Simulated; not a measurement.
**CsH (rocksalt): zone-centre phonons and dielectric response**

Perturbation theory with PBEsol on the PBEsol cell, ground state and force constants on a 6×6×6 mesh. No spin polarisation and no zero-point or thermal motion.

The symmetry is Fm-3m (No. 225, cubic); conventional cell a = 6.255 Å, 30.59 Å³ an atom. Around Cs lie 6 H at 3.13 Å; around H lie 6 Cs at 3.13 Å.

```
Cs H
1.0
     0.00000    3.12752    3.12752
     3.12752    0.00000    3.12752
     3.12752    3.12752    0.00000
Cs H
1 1
Direct
  0.00000 0.00000 0.00000
  0.50000 0.50000 0.50000
```

Optical modes without the longitudinal term:

| ω (cm⁻¹) | degeneracy | IR intensity, summed over the level ((D/Å)²/amu) |
| --- | --- | --- |
| 401 | 3 | 88.76 |

The optical mode at Γ lies at 401 cm⁻¹ without the longitudinal term. With the long-range field the highest mode reaches 688 cm⁻¹.

The clamped-ion dielectric constant comes out as 3.29 in all directions. With the ions relaxed, ε⁰ is 9.7 in all directions. Born charges, averaged over directions: Cs +1.13, H -1.13 e.

With one polar mode in a cubic crystal the Lyddane-Sachs-Teller relation applies: (ω_LO/ω_TO)² = (688.5/400.9)² = 2.950, and ε⁰/ε∞ = 9.711/3.293 = 2.950. The refractive index √ε∞ is 1.81.

For comparison, on the r2SCAN cell the mean ε∞ is 2.86 with r2SCAN (ground state on 6×6×6; least gap 2.68 eV), 3.06 with PBE (ground state on 6×6×6; least gap 2.33 eV).

The runs are scalar-relativistic, without spin-orbit coupling.

Run times: 8 timed runs behind this took 2.4 to 55 s of wall time each (median 9.1 s), on 2 threads (processor not recorded). For example: PBE band structure (2 atoms), 2.4 s; PBEsol relaxation (2 atoms), 4.2 s; r2SCAN single point (2 atoms), 4.9 s; PBE relaxation (2 atoms), 7.9 s; r2SCAN relaxation (2 atoms), 10 s; PBEsol phonon run, 18 s. The times give a sense of scale, and aren't a controlled comparison. The program was a development build.
